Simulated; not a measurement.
The calculation used DFT PBE, scalar-relativistic, plane waves, PAW. All cells share a 420 eV cutoff and Γ-centred k meshes spaced at most about 0.3 Å⁻¹ (about 0.25 or finer for metals, 2π included). No spin polarisation in the final relaxations.

These are static total energies at zero pressure. All come from trial cells, and lower structures may exist.

**Question.** Order these relaxed structures of Ta₂Si₂Ge by energy, lowest first, with the energy over the lowest of them.
A.

```
CELL_PARAMETERS angstrom
2.96258 0.00000 0.00000
-1.48129 2.56567 0.00000
0.00000 0.00000 11.64400
ATOMIC_POSITIONS crystal
Ta 0.33333 0.66667 0.22342
Ta 0.33333 0.66667 0.77658
Si 0.66667 0.33333 0.40020
Si 0.66667 0.33333 0.59980
Ge 0.33333 0.66667 0.00000
```

B.

```
CELL_PARAMETERS angstrom
3.01170 0.00000 0.00000
-1.50585 2.60821 0.00000
0.00000 0.00000 10.68369
ATOMIC_POSITIONS crystal
Ta 0.33333 0.66667 0.70702
Ta 0.66667 0.33333 0.29298
Si 0.00000 0.00000 0.10853
Si 0.00000 0.00000 0.89147
Ge 0.00000 0.00000 0.50000
```

C.

```
CELL_PARAMETERS angstrom
2.44777 -1.65481 0.00000
2.44777 1.65481 0.00000
-1.12697 0.00000 10.37569
ATOMIC_POSITIONS crystal
Ta 0.47908 0.47908 0.70320
Ta 0.37879 0.37879 0.29718
Si 0.97057 0.97057 0.11226
Si 0.88725 0.88725 0.88786
Ge 0.78832 0.78832 0.49950
```

D.

```
CELL_PARAMETERS angstrom
-1.67446 1.67446 8.84240
1.67446 -1.67446 8.84240
1.67446 1.67446 -8.84240
ATOMIC_POSITIONS crystal
Ta 0.20182 0.20182 0.00000
Ta 0.79818 0.79818 0.00000
Si 0.64158 0.64158 0.00000
Si 0.35842 0.35842 0.00000
Ge 0.50000 0.50000 0.00000
```

**Answer.** C (0 meV/atom), B (127 meV/atom), D (192 meV/atom), A (361 meV/atom). Forms: C Cm; B P-3m1; D I4/mmm; A P-6m2. Counting Si or Ta atoms around Ge (for each partner element, those within 1.25 times its shortest distance or 1.15 times the sum of covalent radii, where it is the nearest in units of that sum or under 1.3): C has Ge 6; B has Ge 6; D has Ge 2; A has Ge 2. C holds Si–Si pairs (shortest 2.33 Å); B holds Si–Si pairs (shortest 2.32 Å); A holds Si–Si pairs (shortest 2.32 Å) (bonds between like non-metal atoms; other contacts aren't counted).

Spin–orbit coupling, which can matter for Ta, is left out. Cells relaxed within their symmetry can be saddle points. The Cm cell of Ta2Si2Ge came from shaking the P-3m1 one. Some candidate types were left out of the draw beforehand, so a known form may be missing.

Timing: 4 of the runs behind this (PBE cell relaxation; inputs of 5 atoms) took 97 s to 13 min of wall time each, on one thread of Intel Xeon at 2.5 GHz (Skylake/Cascade Lake). Launch command: `dft run input.yaml --threads 1 --pin off --max-ram 2560MiB --backend cpu --events-out ev --progress --plain --runs-dir out`. The hosts were shared with other jobs. The program was a development build.
